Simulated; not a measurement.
**NiAs-type NdSb**

Method: PBE+U (U_eff = 6 eV on Nd 4f), scalar-relativistic; collinear spin; PAW, 420 eV, Γ-centred 8×8×4 mesh, 0.05 eV Gaussian smearing; PAW files: the program's generated set soft_2.

```
Nd Sb
1.0
     4.47987   -0.00295    0.00000
    -2.24249    3.87820    0.00000
     0.00000    0.00000    7.80532
Nd Sb
2 2
Direct
  0.00000 0.00000 0.00000
  0.00000 0.00000 0.50000
  0.33264 0.66736 0.25000
  0.66736 0.33264 0.75000
```

The start was a prototype's sites filled with these elements. The Crystallography Open Database lists the compound in space group Fm-3m (rock salt), so this is a trial structure.

Magnetic state: ferromagnetic, site spin moments Nd 3.04; Sb -0.06 μB.

Cell and atoms are those of this level's equilibrium.

Path: Γ–Y–C0 | Σ0–Γ–Z–A0 | E0–T–Y | Γ–S–R–Z–T, with Γ = (0.000, 0.000, 0.000), Y = (-0.500, 0.500, 0.000), C0 = (-0.333, 0.667, 0.000), Σ0 = (0.333, 0.333, 0.000), Z = (0.000, 0.000, 0.500), A0 = (0.333, 0.333, 0.500), E0 = (-0.333, 0.667, 0.500), T = (-0.500, 0.500, 0.500), S = (0.000, 0.500, 0.000), R = (0.000, 0.500, 0.500) in reciprocal vectors of the calculation's cell.

Is it a metal or an insulator, and if it has a gap, where are the band edges on this path?

A metal: bands cross the Fermi level.

Bands as a text map, energy in eV from the Fermi level (dashes), each leg drawn with the same width, + spin up, o spin down, # both:
```
  3.71 |oo  o++++o    o +oo#oo+ +o+#  #oo#####+++oo  #  +####o +   +#oo#
  3.43 |#ooo#####oooooooo####oooo##o##oooooo########oo#####+ ooooooooooo
  3.14 |####o##oo#ooo##oo#####ooooo#oo##############o########oooooooo ##
  2.86 | oo##+++#o###oo#+   o#o o+ ooooo+    ++++  o+#++++   +#o    o#  
  2.57 |oo#o######ooooo#ooooooooooo#oo##ooooooo##oooo####oooooo#oooo##oo
  2.29 |o o#ooooo######## oooo# #ooo##o      ooooo +o#oooo   o#o   #o   
  2.00 | ##o    oo###+o+#   #+#ooo+                ##o         +#ooo+   
  1.71 |##++oooo+++++o+ +###oo+##+ oooo       ooo### +oooo      +###    
  1.43 |#+ ++++++#   +   +##++#  ##++++#+   o#+++##+  ++++#o   #   +    
  1.14 |++++++++#+++++#++++++#++++++++++####++++++++++++++++###+++++####
  0.86 |         +    +       +   +    ++++#               #+ +     +  +
  0.57 |#      o+      o ####+             +o    ##          +       ++ 
  0.29 |##oo   +       +o##+#               +o   ##ooo   oo+            
  0.00 |o##+oo#---------#ooo-o---------------+ooooo+#-##o-+-------------
 -0.29 |+#+##+o         ++++ +o              o##+++#+##+##              
 -0.57 | +    +  o####  #   # +  o          o+     o      #             
 -0.86 |  #    ##+    ###     o##+#      oo#+      +o      #oo########oo
 -1.14 |   ######      #     #+  #     o#++######   +o######+#+     +#++
 -1.43 |####oo# ###oooo+#####+o   o#oo#+#######oo#####ooo####+        ##
 -1.71 |  #+++#  #+++###+     +   +o####      +++  +#+++++              
 -2.00 |    ooo###    #o       #   +++         oo   + oo        o##     
 -2.29 |   o+++ +##### +        #o o##o      ##++    #++##o    #+  #    
 -2.57 |   #       oo  #      #  +#+  +#o  o#             +# o#     #o  
 -2.86 |  #      o#++##      o          +###        ##     o#+       +##
 -3.14 |    o  o#+      #   o+              ##o    o     o#+            
 -3.43 |o#  +##+         #o#+                 +##o#+  ###+              
 -3.71 |+                 +                      +                      
 -4.00 |                                                                
        Γ    Y     CΣ     Γ    Z    AE    T     YΓ     S    R    Z     T
```

Formal charges Nd³⁺, Sb³⁻ leave Nd³⁺ with an open 4f³ shell. The run still finds no gap: within 0.1 eV of the Fermi level the projected states are 58 % Nd 5d, 34 % Sb 5p. Apart from the f shell, rare-earth antimonides and bismuthides of this kind are mostly semimetals, since the Nd 5d band overlaps the anion's p band.

Run time: 2.5 min on 2 threads of Arm Neoverse V1, with other jobs on the host, peak memory 2.1 GiB.

Open d and f shells can converge to several self-consistent states; this is the one that the run reached. These numbers lack spin–orbit coupling. Site moments are of spin, integrated over atomic spheres. No antiparallel order was tried.

The state of the open shells isn't shown to be the lowest, and forces and pressures are less sure for it.
